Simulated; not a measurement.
## Native point defects of zincblende GaN under both growth limits

Calculated with an electronic-structure code (density functional theory, PAW, plane waves); no spin–orbit coupling unless a column names it. Supercell of about 64 atoms, the single k point (¼, ¼, ¼) without its symmetry partners; each charge state relaxed with PBEsol, HSE06 on those atoms; monopole and alignment terms included (assumed dielectric constant 9.7). The valence top and gap of the host come from its small cell on a dense mesh, with the band extrema sought between the mesh points, lined up by the mean potential; the HSE06 gap is 3.00 eV and the formation enthalpy of one formula unit from the elements ΔH = -1.11 eV. E₀ is the formation energy with both elements as reservoirs and the Fermi level at the valence top. States whose charge sits in a host band, or whose spin is in doubt, are left out.

| defect | change in Ga atoms | change in N atoms | charge q | E₀ (eV) | moment (μB) | nearest atoms at the end (Å) |
| --- | --- | --- | --- | --- | --- | --- |
| Ga started in the widest void | 1 | 0 | +3 | 2.52 | 0 (no spin) | N 2.15, N 2.15, N 2.15 |
| Ga started in the widest void | 1 | 0 | +1 | 5.91 | 0 (no spin) | N 2.01, N 2.06, N 2.09 |
| Ga started on a N site | 1 | -1 | +3 | 3.10 | 1.0 | Ga 2.32, Ga 2.44, Ga 2.44 |
| Ga started on a N site | 1 | -1 | +2 | 3.98 | 0 (no spin) | Ga 2.21, Ga 2.40, Ga 2.40 |
| Ga started on a N site | 1 | -1 | +1 | 5.17 | 3.0 | Ga 2.29, Ga 2.29, Ga 2.29 |
| Ga started on a N site | 1 | -1 | 0 | 7.35 | 2.0 | Ga 2.20, Ga 2.27, Ga 2.27 |
| Ga started on a N site | 1 | -1 | −1 | 10.28 | 1.0 | Ga 2.19, Ga 2.19, Ga 2.21 |
| N started on a Ga site | -1 | 1 | 0 | 8.53 | 0 (no spin) | N 1.22, N 2.28, N 2.28 |
| a Ga vacancy | -1 | 0 | −3 | 13.44 | 0 (no spin) | N 2.07, N 2.08, N 2.08 |
| a N vacancy | 0 | -1 | +3 | 0.24 | 0 (no spin) | Ga 2.32, Ga 2.32, Ga 2.32 |
| a N vacancy | 0 | -1 | +2 | 0.68 | 1.0 | Ga 2.13, Ga 2.13, Ga 2.14 |
| a N vacancy | 0 | -1 | +1 | 1.08 | 0 (no spin) | Ga 1.96, Ga 1.96, Ga 1.96 |
| a N vacancy | 0 | -1 | 0 | 4.10 | 1.0 | Ga 1.88, Ga 1.89, Ga 1.89 |
| an added N started as a split pair with a N atom | 0 | 1 | 0 | 5.18 | 1.0 | N 1.34, Ga 1.86, Ga 1.86 |
| an added N started as a split pair with a N atom | 0 | 1 | −1 | 8.14 | 0 (no spin) | N 1.50, Ga 1.80, Ga 2.01 |

The crystal is stable while Δμ(Ga) + Δμ(N) = ΔH with both Δμ ≤ 0 (other compounds ignored), and E = E₀ − ΣΔn·Δμ + q·E_F.

**Question.** At the Ga-rich limit (Δμ(Ga) = 0.00, Δμ(N) = -1.11 eV) with the Fermi level at mid-gap (1.50 eV), which two kinds of defect in the table cost least?

**Answer.** a N vacancy, q = +1: 1.47 eV; Ga started on a N site, q = +1: 5.56 eV. For the first, exp(−E/kT) is about 4e-08 a site at 1000 K, without vibrational entropy.

**Question.** At the Ga-rich limit (Δμ(Ga) = 0.00, Δμ(N) = -1.11 eV) with the Fermi level at the conduction edge (3.00 eV), which two kinds of defect in the table cost least?

**Answer.** a N vacancy, q = +1: 2.97 eV; a Ga vacancy, q = −3: 4.44 eV. Other charges of the first lie within the errors. For the first, exp(−E/kT) is about 1e-15 a site at 1000 K, without vibrational entropy.

**Question.** At the N-rich limit (Δμ(Ga) = -1.11, Δμ(N) = 0.00 eV) with the Fermi level at the conduction edge (3.00 eV), which two kinds of defect in the table cost least?

**Answer.** a Ga vacancy, q = −3: 3.33 eV; a N vacancy, q = +1: 4.08 eV. For the first, exp(−E/kT) is about 2e-17 a site at 1000 K, without vibrational entropy.

**Question.** At the N-rich limit (Δμ(Ga) = -1.11, Δμ(N) = 0.00 eV) with the Fermi level at the valence top (0.00 eV), which two kinds of defect in the table cost least?

**Answer.** a N vacancy, q = +3: 0.24 eV; Ga started in the widest void, q = +3: 3.63 eV. For the first, exp(−E/kT) is about 0.06 a site at 1000 K, without vibrational entropy.

Listed in one or two charges only, so possibly lower in others: Ga started in the widest void; N started on a Ga site; a Ga vacancy; an added N started as a split pair with a N atom.

The answers range over the table alone; defects and charges missing from it could lie lower. One k point, a small cell and PBEsol atoms leave errors of several tenths of an eV, and HSE06's gap error moves the conduction edge.

Cost: 19 of the runs behind this (HSE06 single point; inputs of 2 to 65 atoms) took 21 s to 5.9 min of wall time each (median 43 s), on 2 to 8 threads of Arm Neoverse V2 (where recorded), plus one NVIDIA GB200 or GB300 GPU for 15 of the runs. Some machines were shared, so the times are rough. The program was a development build.
